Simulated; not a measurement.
Ac₂O₃ in the La2O3-type structure

The computed numbers are results of PBE, scalar-relativistic (no spin polarisation) in a plane-wave PAW code at 600 eV, 6×6×4 k-mesh, Gaussian smearing of 0.05 eV; PAW files: the program's generated set soft_2.

```
Ac O
1.0
     4.09983    0.00000    0.00000
    -2.04992    3.55056    0.00000
     0.00000    0.00000    6.38239
Ac O
2 3
Direct
  0.33333 0.66667 0.24679
  0.66667 0.33333 0.75321
  0.00000 0.00000 0.00000
  0.33333 0.66667 0.64348
  0.66667 0.33333 0.35652
```

The compound is reported in the structure type of the start.

The geometry was relaxed with PBE and stays fixed; the gap of the first row includes a band path, the others are on their meshes. A negative pressure means that the level wants a smaller cell.

| level | k-mesh | gap (eV) | P (GPa) | f electrons (Löwdin) | rough cost (core-min) |
| --- | --- | --- | --- | --- | --- |
| PBE | 6×6×4 | 3.50 | 0.0 | 0.59 | – |

Problem. One more run on this cell gave a gap of 3.36 eV, a pressure of -4.2 GPa. Which level was it?
A. LDA (6×6×4)
B. r²SCAN (6×6×4)
C. PBE with spin–orbit coupling (6×6×4)
D. PBEsol (6×6×4)

Solution. D.

Problem. One more run on this cell gave a gap of 3.33 eV, a pressure of -7.0 GPa. Which level was it?
A. LDA (6×6×4)
B. r²SCAN (6×6×4)
C. PBE with spin–orbit coupling (6×6×4)
D. PBEsol (6×6×4)

Solution. A.

The levels offered and not asked for:
| level | k-mesh | gap (eV) | P (GPa) | f electrons (Löwdin) | rough cost (core-min) |
| --- | --- | --- | --- | --- | --- |
| PBE with spin–orbit coupling | 6×6×4 | 3.41 | -0.3 | 0.56 | 2.4 |
| r²SCAN | 6×6×4 | 4.03 | -1.2 | 0.57 | 0.6 |

**Why the levels differ.**

To first order a pressure P at this geometry moves the equilibrium volume by ΔV/V ≈ P/B0, with B0 = 96 GPa from PBE's equation of state: PBE with spin–orbit coupling −0.29/95.6 = −0.3 %, about 18.5 Å³/atom; r²SCAN −1.16/95.6 = −1.2 %, about 18.4 Å³/atom; PBEsol −4.25/95.6 = −4.4 %, about 17.8 Å³/atom; LDA −7.03/95.6 = −7.4 %, about 17.2 Å³/atom (from 18.58). These are estimates, not relaxations, and those over 6 % overshoot where the cell shrinks, since it stiffens.

The pressures rise from LDA over PBEsol to PBE. The gradient terms favour an uneven density and so weaken the binding; PBEsol's are smaller than PBE's, and LDA has none.

Spin–orbit coupling narrows the gap on the mesh by 0.11 eV: it mixes and splits the levels near the band edges, and the outer parts move into the gap.

Kohn–Sham gaps of semilocal functionals lie under measured ones, often by a third or more.

Pressures are a third of the stress tensor's trace; costs are rough, on shared cores (AMD EPYC 7R43 64-Core Processor (Zen 3)).

Ac₂O₃ comes out as a wide-gap insulator at every level, as expected for Ac³⁺ with an empty 5f shell and oxide ions with a filled 2p shell. The gap therefore probably separates mainly O 2p states from empty Ac states, largely 6d with some 5f admixture. The f population of 0.59 does not contradict this: it more likely reflects covalent mixing and oxygen density projected onto Ac functions than an occupied, localised 5f level, and it hardly changes with r²SCAN or spin–orbit coupling.

Among LDA, PBEsol and PBE, the gap widens as the preference for a smaller cell weakens, but r²SCAN breaks this pattern: it favours a slightly smaller cell than PBE yet gives the largest gap, 4.03 eV. Binding and gap are thus separate tests of a functional; the wider gap probably stems from the orbital dependence of r²SCAN's potential. Because all gaps refer to one geometry, their differences need not carry over to cells relaxed at each level.
